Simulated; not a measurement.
The elements of this relaxed trial crystal are hidden behind letters.

```
lattice vectors (Å)
   4.0934   -5.2368    0.0000
   4.0934    5.2368    0.0000
   0.0000    0.0000    4.4019
fractional positions
X 0.7966 0.2034 0.5000
X 0.2173 0.2173 0.0000
X 0.7827 0.7827 0.0000
X 0.2034 0.7966 0.5000
Z 0.5000 0.5000 0.5000
```

Level of theory: DFT PBE, scalar-relativistic, plane waves, PAW. The final run on the 5-atom cell used 420 eV, a Γ-centred 6×6×8 mesh, 0.10 eV smearing and no spin polarisation.

| Item | Value |
| --- | --- |
| Space group | Cmmm (No. 65) |
| Conventional cell | a = 8.187 Å, b = 10.474 Å, c = 4.402 Å |
| Volume per atom | 37.74 Å³ |
| Density | 8.32 g/cm³ |
| Formation energy | −0.04 eV/atom |
| Gap on the 6×6×8 mesh of the 5-atom cell | 0 eV (a metal) |

Energies are uncorrected and count from the elements' standard states at the same level.

**Question.** X is a p-block element of period 6 and Z is a p-block element of period 5. Which elements are they?

**Answer.** X = Tl, Z = Te, so the formula is Tl4Te. Density times volume gives a mean mass of 8.32 × 37.74/1.6605 = 189.1 u per atom, and this set has 189.0 u. Tl on a site of symmetry m2m is surrounded by 1 Te at 3.11 Å and 4 Tl at 3.54 Å; Tl on a site of symmetry 2mm has 2 Te at 3.19 Å and 5 Tl at 3.54–3.56 Å; around Te lie 6 Tl at 3.11–3.19 Å. Other sets within the hints have nearly the same mass, so mass alone doesn't settle it; this one was computed.

These runs have no spin–orbit coupling, which can matter for Te and Tl. Symmetry constrained the relaxation, so the result can be a saddle point. Another cell of the same search, in R-3m, lies 79 meV/atom lower, so this cell isn't the stable form at this level.

Cost: 3 of the runs behind this (PBE cell relaxation; inputs of 5 atoms) took 54 s to 3.8 min of wall time each, on one thread of Arm Neoverse V1. Launch command: `dft run input.yaml --threads 1 --pin off --max-ram 2560MiB --backend cpu --events-out ev --progress --plain --runs-dir out`. The hosts were shared, so the times are rough. The program was a development build.
